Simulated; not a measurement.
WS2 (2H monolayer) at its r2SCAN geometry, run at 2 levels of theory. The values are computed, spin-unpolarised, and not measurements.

The PBE0 input:
```yaml
crystal:
  lattice:
    - [3.1803126901, 0.0, 0.0]
    - [-1.590156345, 2.7542315816, 0.0]
    - [0.0, 0.0, 30.8325707176]
  atoms:
    - { symbol: W, position: [0.3333333333, 0.6666666667, 0.2918991116] }
    - { symbol: S, position: [0.6666666667, 0.3333333333, 0.3424814047] }
    - { symbol: S, position: [0.6666666667, 0.3333333333, 0.2413168185] }
  periodic: [true, true, false]
kpoints:
  mp_grid: { grid: [6, 6, 1] }
  band_path:
    path: [[0.0, 0.0, 0.0], [0.5, 0.0, 0.0], [0.3333333333, 0.3333333333, 0.0]]
    npoints: 1
hamiltonian:
  xc: pbe0
scf:
  occupations: { method: fixed }
  n_extra_bands: 4
output:
  forces: true
  stress: true
  eigenvalues: true
```

Main results, then, where recorded, the levels near the gap in eV from the Fermi energy (columns number the bands from 0), one row a point of the path (Γ, M, K):
```
Crystal: 3 atoms, lattice volume = 270.072 Å³
Symmetry: 12 space group operations
Space group: P-6m2 (ITA 187)
```
```
Basis set: ecut = 420 eV, 5323 PW (Γ)
Bands: 17, of which v1, the nominal top of the filled ones, is band 13 counted from 1 (12 counted from 0)
k-points: 7 of 36 (time reversal used)
hybrid outer 1: dexx = +1.101e-2 eV, tail = 1.39e-5 eV
hybrid outer 2: dexx = +8.189e-7 eV, tail = 7.04e-9 eV, Δε = 2.15e-3 eV, ΔF = 2.48e-3 eV/Å
Free energy (F): -12191.371832 eV
Fermi energy:    -6.478686 eV
--- Forces (eV/Å), atoms counted from 1 ---
  atom   1  W       0.00000      0.00000      0.00000
  atom   2  S       0.00000      0.00000    -0.18770
  atom   3  S       0.00000      0.00000      0.18770
--- 2D stress c σ (N/m, compression-positive) ---
       -1.804418       0.000000       0.000000
        0.000000      -1.804418       0.000000
        0.000000       0.000000       0.000000
  P = ½ c Tr σ = -1.8044 N/m
```
```tsv
band_10	band_11	band_12	band_13	band_14	band_15
-1.908	-1.908	-0.038	4.330	4.330	4.489
-2.550	-1.596	-1.158	4.257	4.766	5.607
-3.779	-2.832	0.000	2.950	4.895	5.626
```

PBE0 gives a direct gap of 2.95 eV at K.

Question: In the first input these blocks are replaced (the band path and keys that only write files left aside):
```yaml
hamiltonian:
  xc: r2scan0
```
What comes out?

Answer:
```
Basis set: ecut = 500 eV, 6815 PW (Γ)
Bands: 17, of which v1, the nominal top of the filled ones, is band 13 counted from 1 (12 counted from 0)
k-points: 7 of 36 (time reversal used)
hybrid outer 1: dexx = +7.206e-3 eV, tail = 9.22e-6 eV
hybrid outer 2: dexx = +6.259e-7 eV, tail = 4.77e-9 eV, Δε = 1.49e-3 eV, ΔF = 3.69e-3 eV/Å
Free energy (F): -12207.008223 eV
Fermi energy:    -6.615214 eV
--- Forces (eV/Å), atoms counted from 1 ---
  atom   1  W       0.00000      0.00000      0.00000
  atom   2  S       0.00000      0.00000    -0.35460
  atom   3  S       0.00000      0.00000      0.35460
--- 2D stress c σ (N/m, compression-positive) ---
       -2.274673       0.000000       0.000000
        0.000000      -2.274673       0.000000
        0.000000       0.000000       0.000000
  P = ½ c Tr σ = -2.2747 N/m
```
```tsv
band_10	band_11	band_12	band_13	band_14	band_15
-1.972	-1.972	-0.045	4.462	4.462	4.608
-2.629	-1.659	-1.193	4.374	4.870	5.828
-3.871	-2.919	0.000	3.021	5.033	5.789
```
r2SCAN0 gives a direct gap of 3.02 eV at K. With the atoms held, the mean in-plane stress is -2.3 N/m (compression positive). (The program warns that its thresholds are loose for a hybrid's stress.)

Totals of different functionals can't be compared.

No spin-orbit coupling is included; it can move band edges with weight on the heavy atoms by tenths of an eV.

The meshes of the hybrids are coarse, so their gaps aren't converged to the digits shown.

Wall-clock times with 3 atoms in the input: PBE band structure, 8.2 s; r2SCAN relaxation, 41 s; PBE relaxation, 45 s; PBE0 single point, 1.8 min; r2SCAN0 single point, 2.8 min. They ran on 4 threads of Arm Neoverse N1. Launch command: `dft run input.yaml --threads 4 --pin off --max-ram 7372MiB --backend cpu --events-out ev --progress --plain --runs-dir out`. This isn't a like-for-like benchmark. The hosts were shared, so the times are rough. The program was a development build.
